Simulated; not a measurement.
Run on SnPd₃: DFT, PBE, all-electron PAW with datasets made for the crystal, scalar-relativistic.

The cell comes from a relaxation on PAW files under the same functional, begun from a database entry that needn't be the ground state.

Command: `dft run input.yaml --threads 1 --pin off --max-ram 3072MiB --backend cpu --events-out ev --progress --plain --runs-dir out` It took 31 s on 1 thread of Intel(R) Xeon(R) Platinum 8488C (Sapphire Rapids), with other jobs on the host, peak memory 0.81 GiB.

```yaml
crystal:
  lattice:
    - [4.039295977, 0.0, 0.0]
    - [0.0, 4.039295977, 0.0]
    - [0.0, 0.0, 4.03912122]
  atoms:
    - { symbol: Sn, position: [0.0, 0.0, 0.0] }
    - { symbol: Pd, position: [0.0, 0.5, 0.5] }
    - { symbol: Pd, position: [0.5, 0.0, 0.5] }
    - { symbol: Pd, position: [0.5, 0.5, 0.0] }
kpoints:
  mp_grid: { grid: [9, 9, 10] }
scf:
  occupations: { method: fermi_dirac, width: 0.05 }
hamiltonian:
  xc: pbe
  pseudopotentials: { kind: all_electron, datasets: crystal }
output:
  forces: true
  stress: true
  eigenvalues: true
  efg: { contact_densities: true }
```

Output:

```
Warning: 32 symmetry operations that the atoms keep within the bar at which the run's group was sought (crystal.symmetry.tolerance 1.0e-5, or twice it) were not taken beside the 16 unitary ones that the detection took (of a slab, those that keep its plane). If the more symmetric cell is meant, write the vectors of crystal.lattice to more decimals, or, with the positions in fractional coordinates, give it by lengths and angles (which lays the cell in the standard orientation, to which the deck's other Cartesian keys then refer), with the lengths that are meant to be equal typed equal, the angles likewise, and each angle that the symmetry fixes typed at its exact value (of a frozen-density pass: in the run whose state it reads). The detection then takes those 32 too, where the atoms keep them as a group. The lattice (crystal.lattice as typed, or as saved on a frozen-density pass laid at its state's geometry) misses each of them by more than the tolerance, the farthest off changing a squared length by the fraction 8.7e-5. The run does not impose them: its cell is that one, or, where this deck is also told that its lattice was moved onto its group, that cell laid onto the operations that were taken. If the cell is strained on purpose, what lies past the tolerance is rightly left out.
hamiltonian.pseudopotentials.datasets: crystal makes datasets for this crystal and solves the spheres of its atoms anew in each pass: cutoff 260.0 eV, the density's 1040.0 eV; for an error of 0.50 meV an atom under PBE, 2.0 meV for the cell; an energy difference from a run of another recipe may be off by several times the error for the cell, under r2SCAN by more, where some 0.1 meV an atom stays at smaller errors; Pd in spheres of 1.376 Å, 10 of its electrons in bands, 8 on its site; Sn in spheres of 1.376 Å, 14 of its electrons in bands; only band paths and densities of states list, in semicore columns, the levels of the semicore shells that are solved separately: 4s of Pd, 4p of Pd
band count auto-derived: 28 (N_el = 44.0; filled up to band 22; 27 by the electrons, moments and atoms)
Pd, Sn: output.efg is read without spin–orbit coupling, which moves field gradients at and beside such atoms by some per cent and up to a factor of two; PAW files take it under magnetization.noncollinear and magnetization.spin_orbit
Engine: dft
Pseudopotentials: kind: all_electron
Pseudopotential: Sn, paw, valence charge 14, recommended cutoff 260 eV (normal), crystal/all_electron/pbe/scalar/gaussian/Sn, Koelling and Harmon's equation, gaussian nucleus
Pseudopotential: Pd, paw, valence charge 18, recommended cutoff 260 eV (normal), crystal/all_electron/pbe/scalar/gaussian/Pd, Koelling and Harmon's equation, gaussian nucleus
Functional definition: PBE
  parameter kappa = 0.804
  parameter beta = 0.06672455060314922
  exchange = pbe_x(kappa = kappa, mu = beta*pi^2/3)
  correlation = pbe_c(beta = beta)
Crystal: 4 atoms, lattice volume = 65.902 Å³
Basis set: ecut = 260 eV, 619 PW (Γ), exchange–correlation on 48×48×48 points (8 copies of the dense FFT grid, shifted against one another)
Bands: 28, of which v1, the nominal top of the filled ones, is band 22 counted from 1 (21 counted from 0)
Symmetry: 16 space group operations
Space group: P4/mmm (ITA 123), of the structure as read, at distance tolerance 4.0e-5 Å
k-points: 90 of 810
Non-local potential: Sn, projectors of the file, l = 0: 1, l = 1: 1, l = 2: 2
Non-local potential: Pd, projectors of the file, l = 0: 1, l = 1: 1, l = 2: 2
PAW form: soft (Blöchl's): semilocal exchange-correlation on the pseudo side does not see the compensation charge
PAW one-centre angular grid: Sn, 590 points (default); XC on its mesh's 1863 points in the sphere
PAW one-centre angular grid: Pd, 590 points (default); XC on its mesh's 1877 points in the sphere
Initial density: superposition of atomic densities (neutral atoms: chi_scale 0, normalization atom)
Initial wavefunctions: pseudopotential atomic-orbital guess
Functional: x = pbe(κ = 0.804, μ = 0.2195149727645171), c = pbe(β = 0.06672455060314922)
iter 1 solved again at ethr=5.74e-3 eV; its pass at ethr=1.00e-1 eV (dr2=2.53e0 eV) is discarded
SCF iter   1: F=—  HF=-580012.150936 eV  |F-HF|=—  |Δ(HF+E_count)|=         —  Δρ=6.31e-2  dr2=2.58e0  ethr=5.74e-3  ⟨swp⟩=2.8  Hψ=12710  notcnv=0
preconditioner: auto → Kerker (q_TF=auto, 2.551 Å⁻¹)  [metal: Δε(μ)=0.096 eV  Ē_g=11.478 eV  σ=0.050 eV  W_gap=0.43  n_scr=18 (ndim 8)  ℏωp=30.3 eV  f_vac=0.000  D(μ)=1.10/eV (n_scr^D=6)]
SCF iter   2: F=—  HF=-580011.616272 eV  |F-HF|=—  |Δ(HF+E_count)|=   5.35e-1  Δρ=2.34e-2  dr2=4.09e-1  ethr=5.74e-3  ⟨swp⟩=2.0  Hψ=5040  notcnv=0
SCF iter   3: F=—  HF=-580011.495171 eV  |F-HF|=—  |Δ(HF+E_count)|=   1.21e-1  Δρ=7.18e-3  dr2=6.24e-2  ethr=9.29e-4  ⟨swp⟩=2.5  Hψ=5106  notcnv=0  defer=1
SCF iter   4: F=—  HF=-580011.497608 eV  |F-HF|=—  |Δ(HF+E_count)|=   2.44e-3  Δρ=6.10e-3  dr2=4.21e-2  ethr=1.42e-4  ⟨swp⟩=2.9  Hψ=6104  notcnv=0
iter 5 solved again at ethr=5.95e-6 eV; its pass at ethr=9.57e-5 eV (dr2=2.62e-3 eV) is discarded
SCF iter   5: F=—  HF=-580011.491512 eV  |F-HF|=—  |Δ(HF+E_count)|=   6.10e-3  Δρ=2.04e-3  dr2=2.46e-3  ethr=5.95e-6  ⟨swp⟩=2.0  Hψ=9942  notcnv=0  defer=2
SCF iter   6: F=—  HF=-580011.492716 eV  |F-HF|=—  |Δ(HF+E_count)|=   1.20e-3  Δρ=1.58e-3  dr2=1.55e-3  ethr=5.60e-6  ⟨swp⟩=2.4  Hψ=4562  notcnv=0  defer=2
SCF iter   7: F=—  HF=-580011.492519 eV  |F-HF|=—  |Δ(HF+E_count)|=   1.97e-4  Δρ=3.28e-4  dr2=7.79e-5  ethr=3.52e-6  ⟨swp⟩=2.2  Hψ=5331  notcnv=0  defer=2
SCF iter   8: F=—  HF=-580011.492499 eV  |F-HF|=—  |Δ(HF+E_count)|=   2.03e-5  Δρ=1.72e-4  dr2=2.62e-5  ethr=1.77e-7  ⟨swp⟩=3.0  Hψ=5572  notcnv=0  defer=1
SCF iter   9: F=—  HF=-580011.492495 eV  |F-HF|=—  |Δ(HF+E_count)|=   3.92e-6  Δρ=5.13e-5  dr2=2.04e-6  ethr=5.95e-8  ⟨swp⟩=2.9  Hψ=4708  notcnv=0  defer=1
SCF iter  10: F=—  HF=-580011.492495 eV  |F-HF|=—  |Δ(HF+E_count)|=   2.80e-7  Δρ=1.62e-5  dr2=2.06e-7  ethr=4.64e-9  ⟨swp⟩=2.3  Hψ=4541  notcnv=0  defer=1
SCF iter  11: F=-580011.492495 eV  HF=-580011.492495 eV  |F-HF|=8.27e-9  |Δ(HF+E_count)|=   5.23e-8  Δρ=3.89e-6  dr2=1.19e-8  ethr=4.68e-10  ⟨swp⟩=3.0  Hψ=4694  notcnv=0  defer=1
SCF 1 converged in 11 iterations: F = -580011.492518 eV  dr2 = 1.19e-8
  Residual-converged pass: ⟨swp⟩=3.0  Hψ=5940  notcnv=0  max |occ|·‖R‖ = 6.4e-6 eV (tolerance 6.7e-6 eV)  dr2=1.14e-8  dr2_onsite=4.32e-9  max |Δocc| = 1.5e-10
  greatest PAW one-centre occupation: 0.991 electrons in one spin orbital (limit 2), on the Sn atom at site 0 (counted from 0), in its partial waves of l = 2
SCF converged after 11 iterations
Free energy (F): -580011.492518 eV
Harris-Foulkes:  -580011.492518 eV  (|F-HF|=8.27e-9)
Internal energy: -580011.485107 eV  (E = F + TS)
E sigma→0 (E₀):  -580011.488812 eV
Entropy (-TS):   -0.007411 eV (-1.853 meV/atom)
Past the cutoff: the bands carry plane waves up to 1.75 times it, of which those up to 1.5 times it add -0.000325 eV an atom, each by itself; the spheres take 0.000429 eV an atom off the energy for waves past 1.75 times it
By the cutoff:   a pressure is off by up to 0.010 GPa (1.2 times the spheres' own share and the shells' term, over an atom's volume, and 0.004 GPa: a bound that held against runs at twice the plane waves)
Past the cutoffs: a stress includes 0.0028 GPa for waves and charges beyond them, in addition to the slope of what the spheres take
In the spheres:  the bands' charges fall short by 9.9e-7 e at most (sound up to 1e-3), those of shells solved beside the bands by 4.2e-7 e (sound up to 5e-4)
Fermi energy:    20.297722 eV
--- Per-component energies (eV) ---
  E_band       = 580.353884
  E_kinetic    = 501.292612
  E_local      = -4964.911333  (includes V_loc(G=0)·N_el)
  E_nonlocal   = 883.337007
  E_hartree    = 2703.192151
  E_xc         = -235.776946
  E_vxc        = -276.423656  (∫ρ·V_xc dr)
  E_paw        = -586629.050691  (= ΣΔE_a)
  E_vpaw       = -18195.264752  (= ΣTr[D̂ρ^β])
  E_ewald      = -9495.502613
  E_smearing   = -0.007411  (= −TS)
  E_closure    = 17225.934706  (closes the sum)
  Σ components = -580011.492518   (vs F -580011.492518, Δ=0.00e0)
  The terms above E_closure are by the made datasets' own strengths, without shells solved beside the bands.
--- Forces (eV/Å), atoms counted from 1 ---
  atom   1  Sn    -0.00000000     0.00000000     0.00000000
  atom   2  Pd     0.00000000    -0.00000000     0.00000000
  atom   3  Pd     0.00000000     0.00000000     0.00000000
  atom   4  Pd     0.00000000     0.00000000     0.00000000
  max |Σ_I F_I| component: 3.16e-29 eV/Å
--- Stress (GPa, compression-positive) ---
       -0.065970       0.000000       0.000000
        0.000000      -0.065970       0.000000
        0.000000       0.000000      -0.053035
  P = ⅓ Tr σ = -0.0617 GPa (-0.617 kbar)
  It holds what live shells' own plane waves past their cutoff add
--- PAW observables at the nuclei: V_zz in 10²¹ V/m², potentials from the cell's mean, atoms counted from 1 ---
  atom   1  Sn V_zz =    +0.027105   η = 0.0000   by run symmetry: allowed
            electrostatic potential = -8181.166726 V   contact ρ = 1236262.068599 e/Å³
  atom   2  Pd V_zz =    -7.721064   η = 0.0052   by run symmetry: allowed
            electrostatic potential = -7254.678688 V   contact ρ = 865652.003594 e/Å³
  atom   3  Pd V_zz =    -7.721064   η = 0.0052   by run symmetry: allowed
            electrostatic potential = -7254.678688 V   contact ρ = 865652.003593 e/Å³
  atom   4  Pd V_zz =    -7.730515   η = 0.0000   by run symmetry: allowed
            electrostatic potential = -7254.679326 V   contact ρ = 865652.012712 e/Å³
--- Band table (eV; the first three rows and the last of 90) ---
  k-point 0: bands = ["-1.0496", "-1.0494", "-1.0349", "-1.0349", "-1.0348", "10.3167", "15.2745", "16.1443", "16.1448", "16.1853", "16.1857", "16.1857", "18.3244", "18.3244", "18.3249", "19.3460", "19.3468", "19.8186", "20.1997", "20.1997", "20.2002", "20.2516", "20.2524", "20.2524", "24.0923"]
  k-point 1: bands = ["-1.0485", "-1.0464", "-1.0346", "-1.0342", "-1.0342", "10.4106", "15.3374", "16.0762", "16.2053", "16.2053", "16.2086", "16.2184", "18.1841", "18.1841", "18.2887", "19.1900", "19.3435", "19.7534", "19.7859", "19.7859", "19.8410", "20.2518", "20.8629", "20.8629", "24.4216"]
  k-point 2: bands = ["-1.0463", "-1.0379", "-1.0342", "-1.0323", "-1.0323", "10.6840", "15.4838", "15.8498", "16.2517", "16.2517", "16.2734", "16.4298", "17.9206", "17.9206", "18.1904", "18.6550", "19.3227", "19.3773", "19.4024", "19.4024", "19.5766", "20.2522", "21.7123", "21.7123", "24.7118"]
  k-point 89: bands = ["-1.0460", "-1.0460", "-1.0453", "-1.0026", "-1.0018", "12.1882", "15.9732", "15.9950", "16.0728", "17.3695", "17.3852", "17.4527", "17.6408", "17.7319", "17.8210", "18.4869", "18.5856", "18.6061", "18.7683", "18.7928", "19.9212", "19.9734", "20.0090", "20.9328", "21.2132"]
```

Spin–orbit coupling is left out, which matters for the heavy atoms.
